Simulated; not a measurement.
The calculation used DFT PBE, scalar-relativistic, plane waves, PAW. Settings: cutoff 420 eV, Γ-centred meshes spaced at most about 0.3 Å⁻¹, and about 0.25 Å⁻¹ or finer for metals (2π included), Gaussian smearing. No spin polarisation.

Temperature and zero-point effects are left out.

Two relaxed structures of Mg3ZnTe4:

A.

```
Mg Zn Te
1.0
     5.93314    0.00000    0.00000
     0.00000    5.93314    0.00000
     0.00000    0.00000    5.93314
Mg Zn Te
3 1 4
Cartesian
  2.9666 0.0000 2.9666
  0.0000 2.9666 2.9666
  2.9666 2.9666 0.0000
  0.0000 0.0000 0.0000
  2.9666 2.9666 2.9666
  0.0000 2.9666 0.0000
  2.9666 0.0000 0.0000
  0.0000 0.0000 2.9666
```

B.

```
Mg Zn Te
1.0
     4.53318    0.00000    0.00000
     0.00000    4.53318    0.00000
     0.00000    0.00000   12.92369
Mg Zn Te
3 1 4
Cartesian
  0.0000 0.0000 9.7784
  2.2666 2.2666 6.4618
  0.0000 0.0000 3.1453
  2.2666 2.2666 0.0000
  2.2666 0.0000 8.1205
  0.0000 2.2666 4.8032
  2.2666 0.0000 1.4845
  0.0000 2.2666 11.4392
```

Problem. Which is lower in energy, and by how much?

Solution. B is lower, by 129 meV/atom. A has Mg and Zn ordered on rock salt sites, space group Pm-3m (No. 221), 26.1 Å³/atom and no gap on its mesh; B has Mg and Zn ordered on zinc blende sites, space group P-4m2 (No. 115), 33.2 Å³/atom and a gap of 1.82 eV. Counting Te atoms around Mg and Zn (those within 1.25 times the shortest such distance or 1.15 times the sum of covalent radii), A has Mg 6, Zn 6 and B has Mg 4, Zn 4. The lower one is the more open, so pressure narrows the difference. In A, Mg has 6 Te at 2.97 Å; around Zn lie 6 Te at 2.97 Å; around Te on a site of symmetry m-3m lie 6 Mg at 2.97 Å; 1 more site not described. In B, around Mg on a site of symmetry 2mm lie 4 Te at 2.81 Å; Zn has 4 Te at 2.71 Å; Te on its first site is surrounded by 4 Mg at 2.81 Å; 2 more sites not described. Both come from invented guesses. Shaken at random and relaxed again, B came back.

These runs have no spin–orbit coupling, which can matter for Te. Kohn–Sham gaps at this level usually fall short of measured ones. The missing spin–orbit coupling can work the other way here. Cells without such a test can be saddle points.
